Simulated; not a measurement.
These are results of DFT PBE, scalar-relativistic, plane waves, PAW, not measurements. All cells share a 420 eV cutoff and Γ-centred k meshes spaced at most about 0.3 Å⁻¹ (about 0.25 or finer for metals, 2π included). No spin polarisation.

All energies are static (0 K, no zero-point motion).

Two relaxed structures of Zn₃GeN:

A.

```yaml
crystal:
  lattice:
    - [5.26208, 0.00000, 0.00000]
    - [-2.63104, 4.55709, 0.00000]
    - [0.00000, 0.00000, 3.80316]
  atoms:
    - { symbol: Zn, position: [0.50000, 0.00000, 0.50000] }
    - { symbol: Zn, position: [0.00000, 0.50000, 0.50000] }
    - { symbol: Zn, position: [0.50000, 0.50000, 0.50000] }
    - { symbol: Ge, position: [0.00000, 0.00000, 0.50000] }
    - { symbol: N, position: [0.00000, 0.00000, 0.00000] }
```

B.

```yaml
crystal:
  lattice:
    - [4.18938, 0.00000, 0.00000]
    - [0.00000, 4.18938, 0.00000]
    - [0.00000, 0.00000, 4.18938]
  atoms:
    - { symbol: Zn, position: [0.50000, 0.50000, 0.00000] }
    - { symbol: Zn, position: [0.50000, 0.00000, 0.50000] }
    - { symbol: Zn, position: [0.00000, 0.50000, 0.50000] }
    - { symbol: Ge, position: [0.00000, 0.00000, 0.00000] }
    - { symbol: N, position: [0.50000, 0.50000, 0.50000] }
```

Problem. Which is lower in energy, and by how much?

Solution. B is lower, by 257 meV/atom. A has space group P6/mmm (No. 191), 18.2 Å³/atom and no gap on its mesh; B has the antiperovskite type, space group Pm-3m (No. 221), 14.7 Å³/atom and no gap. Counting Ge or N atoms around Zn (for each partner element, those within 1.25 times its shortest distance or 1.15 times the sum of covalent radii, where it is the nearest in units of that sum or under 1.3), A has Zn 2 and B has Zn 6. The denser one is the lower, and pressure would at first widen the difference. Even the lower one lies +0.40 eV/atom against the reference forms of the elements (uncorrected), so neither is stable at this level. Both come from invented guesses. The lowest form computed isn't among them: it has space group P4mm (No. 99), 15.9 Å³/atom and lies 206 meV/atom below the best shown.

Cells relaxed within their symmetry can be saddle points. Some types were kept out of the candidates beforehand, so the set may lack a known form.

The energy order follows how nitrogen is bound. In B it sits at the centre of a Zn octahedron, with Ge in the large cuboctahedral site, whereas in A it bridges two Ge atoms in linear chains and has no close Zn neighbour. The short Ge–N contacts in A are probably strong and covalent, but they evidently don't make up for the lost Zn–N bonding and the looser metal packing.

The missing gap is no surprise in either cell: one formula unit holds an odd number of electrons, so without spin polarisation a band must stay partly filled. The positive energy against the elements fits the weak Zn–N bond, whose filled d shell adds little, set against the very strong bond in N₂. Even the P4mm form doesn't gain enough to fall below the elements. Its symmetry is a subgroup of that of B, which suggests a polar distortion of the antiperovskite, perhaps with nitrogen off-centre, but the space group alone doesn't establish that the two are connected.
